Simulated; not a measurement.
# Calculated with an electronic-structure code: SbRu, settings compared

Input:

```yaml
crystal:
  lattice:
    - [-3.975089, 0.0, 0.0]
    - [0.0, -4.666408, 0.0]
    - [0.0, 2.333204, 5.487351]
  atoms:
    - { symbol: Sb, position: [0.75, 0.07, 0.14] }
    - { symbol: Sb, position: [0.25, 0.93, 0.86] }
    - { symbol: Ru, position: [0.75, 0.36, 0.72] }
    - { symbol: Ru, position: [0.25, 0.64, 0.28] }
  symmetry: { tolerance: 0.0003 }
kpoints:
  mp_grid: { grid: [5, 4, 4], shift: [0, 0, 0] }
magnetization:
  spin_polarized: false
scf:
  occupations: { method: fermi_dirac, width: 0.1473 }
hamiltonian:
  pseudopotentials: { kind: paw }
  xc: pbe
basis:
  ecutwfc: 420
output:
  forces: true
  stress: true
  eigenvalues: true
```

Run with:

```bash
dft run input.yaml --threads 1 --pin off --max-ram 2560MiB --backend cpu --events-out ev --progress --plain --runs-dir out
```

Origin of the cell: a known structure type with other elements, at an estimated volume, so it need not be a known compound.

Output of this run (shortened):

```
band count auto-derived: 39 (N_el = 62.0; filled up to band 31; 38 by the electrons, moments and atoms)
Pseudopotentials: kind: paw
Pseudopotential: Sb, paw, valence charge 15, recommended cutoff 420 eV (normal), Sb.paw
Pseudopotential: Ru, paw, valence charge 16, recommended cutoff 420 eV (normal), Ru.paw
Functional definition: PBE
  exchange = pbe_x(kappa = kappa, mu = beta*pi^2/3)
  correlation = pbe_c(beta = beta)
Crystal: 4 atoms, lattice volume = 101.787 Å³
Basis set: ecut = 420 eV, 1973 PW (Γ), exchange–correlation on 54×64×80 points (8 copies of the dense FFT grid, shifted against one another)
Bands: 39, of which v1, the nominal top of the filled ones, is band 31 counted from 1 (30 counted from 0)
Symmetry: 8 space group operations
Space group: Cmcm (ITA 63), of the structure as read, at distance tolerance 1.4e-3 Å
[… 5 lines left out …]
Initial density: superposition of atomic densities (neutral atoms: chi_scale 0, normalization atom), corrected by the library's trained network
Functional: x = pbe(κ = 0.804, μ = 0.219515), c = pbe(β = 0.066725)
SCF iter   1: F=—  HF=-24719.318407 eV  Δρ=5.03e-3  dr2=3.99e-2
SCF iter   2: F=—  HF=-24719.315617 eV  Δρ=2.00e-3  dr2=7.42e-3
SCF iter   3: F=—  HF=-24719.315047 eV  Δρ=5.83e-4  dr2=8.79e-4
SCF iter   4: F=—  HF=-24719.314953 eV  Δρ=1.64e-4  dr2=3.33e-5
SCF iter   5: F=—  HF=-24719.314950 eV  Δρ=5.02e-5  dr2=4.47e-6
SCF iter   6: F=—  HF=-24719.314950 eV  Δρ=2.20e-5  dr2=5.30e-7
SCF iter   7: F=-24719.314950 eV  HF=-24719.314950 eV  Δρ=9.37e-6  dr2=7.67e-8
SCF 1 converged in 7 iterations: F = -24719.314950 eV  dr2 = 7.67e-8
SCF converged after 7 iterations
Free energy (F): -24719.314950 eV
Harris-Foulkes:  -24719.314950 eV  (|F-HF|=2.16e-8)
Internal energy: -24718.728854 eV  (E = F + TS)
E sigma→0 (E₀):  -24719.021902 eV
Entropy (-TS):   -0.586096 eV (-146.524 meV/atom)
Fermi energy:    11.446555 eV
--- Per-component energies (eV) ---
  E_band       = -749.657338
  E_kinetic    = 1440.581344
  E_local      = -7009.899342  (includes V_loc(G=0)·N_el)
  E_nonlocal   = 1425.615585
  E_hartree    = 2748.639089
  E_xc         = -649.426088
  E_vxc        = -659.230224  (∫ρ·V_xc dr)
  E_paw        = -16079.937125  (= ΣΔE_a)
  E_vpaw       = -1444.011400  (= ΣTr[D̂ρ^β])
  E_aug_tail   = -0.000363  (compensation charges beyond the density's cutoff)
  E_ewald      = -6594.301957
  E_smearing   = -0.586096  (= −TS)
  Σ components = -24719.314950   (vs F -24719.314950, Δ=0.00e0)
--- Forces (eV/Å), atoms counted from 1 ---
  atom   1  Sb    -0.000000     0.000000     6.419236
  atom   2  Sb     0.000000    -0.000000    -6.419236
  atom   3  Ru    -0.000000     0.000000     0.232941
  atom   4  Ru     0.000000    -0.000000    -0.232941
  max |Σ_I F_I| component: 8.88e-16 eV/Å
--- Stress (GPa, compression-positive) ---
        5.938996      -0.000000       0.000000
       -0.000000     -18.885195      -0.000000
        0.000000      -0.000000      -7.553523
  P = ⅓ Tr σ = -6.8332 GPa (-68.332 kbar)
```

The same input was run again with these changes:

1. `basis.ecutwfc` 420 → "33.1 Ry"; `hamiltonian.pseudopotentials` { kind: paw } → { kind: nc }; `accuracy` default → high
2. `hamiltonian.hubbard` default → { sites: [{ species: Ru, l: d, u_eff: 1.0 }], double_counting: fll }
3. `kpoints.mp_grid.shift` [0, 0, 0] → [0.5, 0.5, 0.5]
4. `scf.n_extra_bands` default → 0; `scf.occupations` { method: fermi_dirac, width: 0.1473 } → { method: fermi_dirac, width: 0.3 }; `scf.max_iter` default → 100

```
 run            end  SCF iterations  P (GPa)  max force component (eV/Å)  moment (μB)  ΔE(σ→0) (meV/atom)
base      converged               7    -6.83                       6.419            –                   0
   1      converged              14    -7.90                       5.037            –                   –
   2      converged               9    -7.26                       6.421            –                   –
   3      converged               8    -6.95                       6.516            –                1.51
   4  input refused               0        –                           –            –                   –
```

Energies are compared only where functional, datasets, charge and starting cell are the same.

Caveats of the base run: no moments, though an odd count or open d shells may carry them; no spin-orbit coupling, though heavy elements are present; the given cell is far from equilibrium, with atoms too close or a volume far off; the k mesh is coarse if the cell is a metal.

Run 1: the cutoff lies below the datasets' advice.
Run 3: the k mesh keeps only part of the crystal's symmetry.

Time of the base run: 2.1 s on 1 thread of Intel(R) Xeon(R) 6975P-C (Granite Rapids) (shared host), peak memory 0.54 GiB, from the program's own first density.
